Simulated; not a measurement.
Free-standing sheet of PtSe2 (a trial structure of the 1T type), cell area 11.895 Å²:

```
CELL_PARAMETERS angstrom
3.70611 0.00000 0.00000
-1.85305 3.20958 0.00000
0.00000 0.00000 32.00000
ATOMIC_POSITIONS crystal
Pt 0.00000 0.00000 0.50000
Se 0.33333 0.66667 0.54141
Se 0.66667 0.33333 0.45859
```

Computed with DFT PBE+D3(BJ), scalar-relativistic, plane waves, PAW. Cutoff 420 eV; k points 12×12×1 on the computed 3-atom cell (Γ-centred); Gaussian smearing, width 0.02 eV; no spin polarisation. No periodic images along c.

In an external field along +c, atoms held, its energy changes by -6.494 meV a cell at +0.2 V/Å and by -6.494 meV at −0.2 V/Å.

(1) What dipole and polarisability along c does the sheet have?

(2) What thickness does that polarisability stand for?

(3) Predict the energy change at +0.35 V/Å.

Spin-orbit coupling is left out, which matters for the bands of heavy elements.

Answers

(1) ΔE = −pF − αF²/2. The odd part gives p = −[ΔE(+F) − ΔE(−F)]/(2F) = 0.0000 e·Å a cell (none within the accuracy). The even part gives α = −[ΔE(+F) + ΔE(−F)]/F² = 0.3247 e·Å²/V.

(2) α/(ε0·A) = 0.3247 × 180.95/11.895 = 4.94 Å. For a slab of thickness t and dielectric constant ε this equals t(1 − 1/ε), so it is the thickness over which the sheet would screen the field wholly.

(3) −p·0.35 − α·0.35²/2 = -19.89 meV; the calculation gives -19.89 meV, so the response is still linear.

Cost: 4 runs of about 2.7 core-minutes in all, on Intel Xeon Platinum 8488C (Sapphire Rapids), Arm Neoverse V2 (shared hosts).

The sheet has no permanent dipole along c because inversion through Pt makes the two Se faces equivalent. The equal energies for opposite fields therefore follow from symmetry, and the first correction to the quadratic energy is quartic in the field. The agreement at +0.35 V/Å shows that this correction is still negligible there.

The response comes from bound charge shifting within the covalent Pt–Se framework and the Se lone pairs, opposed by the depolarising field it sets up. The screening length of 4.94 Å exceeds the separation of the outer Se nuclear planes, as expected when polarisable electron density extends beyond the nuclei. It is also a lower bound on the dielectric thickness t for any finite ε above one, but the polarisability alone cannot fix t and ε separately. Since 1 − 1/ε saturates once ε is large, the out-of-plane response is probably much less sensitive to errors in the band gap than the in-plane one. Letting the ions relax would add a lattice contribution to this purely electronic polarisability.
